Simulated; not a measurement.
Structure: Al₄SbN₃, ordered on the zincblende lattice (P-4m2) with 8 atoms a cell, at its r2SCAN minimum. Space group P-4m2 (No. 115), tetragonal; conventional cell a = 3.092 Å, c = 11.978 Å, 14.32 Å³ an atom. N is surrounded by 4 Al at 1.89 Å; Al is surrounded by 4 N at 1.89 Å; Al is surrounded by 2 N at 1.89 Å and 2 Sb at 3.13 Å; Sb is surrounded by 4 Sb at 3.09 Å and 4 Al at 3.13 Å.

```
N Al Sb
1.0
     3.09212    0.00000    0.00000
     0.00000    3.09212    0.00000
     0.00000    0.00000   11.97824
N Al Sb
3 4 1
Cartesian
  0.0000 0.0000 2.1768
  1.5461 1.5461 0.0000
  0.0000 0.0000 9.8015
  0.0000 1.5461 1.0942
  1.5461 0.0000 10.8841
  0.0000 1.5461 8.7077
  1.5461 0.0000 3.2706
  1.5461 1.5461 5.9891
```

The questions ask for values computed with an electronic-structure code on this geometry. The calculation is non-magnetic, and the structure need not be a phase that has been made.

Given (8×8×2 mesh): With r2SCAN the bands overlap by 2.27 eV (counted from 1, band 21 peaks at M–Γ (0.80 of the way from M) and band 22 bottoms out at M): no gap.

Task: What does PBE give for the gap (8×8×2 mesh)?

Result: PBE gives no gap: the lowest nominally empty band dips 2.20 eV below the top of the last filled one (its bottom at M, the top at M–Γ (0.80 of the way from M)), so the cell is a metal or semimetal at this level.

Task: How does the gap change from r2SCAN to PBE+SOC (8×8×2)?

Result: With PBE+SOC the bands overlap by 2.17 eV (counted from 1, band 42 peaks at M–Γ (0.80 of the way from M) and band 43 bottoms out at M): no gap. Spin-orbit coupling itself accounts for +0.032 eV.

Task: What do these levels agree on?

Result: No level opens a gap, but no hybrid is among them, and semilocal functionals can close a real gap.

Only the levels marked +SOC include spin-orbit coupling.

Where an edge lies off the special points, it is a point of the mesh or the k point where a search put PBE's edge or least direct gap, reused for the other functionals, whose own edges may lie a little apart.

Time and hardware: 5 timed runs behind this (inputs of 8 atoms) needed 2.8 to 60 s of wall time each (median 13 s), on 4 threads of Intel Xeon 6975P-C (Granite Rapids). For example: PBE band structure, 2.8 s; r2SCAN single point, 4.3 s; r2SCAN relaxation, 21 s; PBE relaxation, 60 s. Launch command: `dft run input.yaml --threads 4 --pin off --max-ram 6451MiB --backend cpu --events-out ev --progress --plain --runs-dir out`. The times give a sense of scale, and aren't a controlled comparison. The hosts were shared with other jobs. The program was a development build.
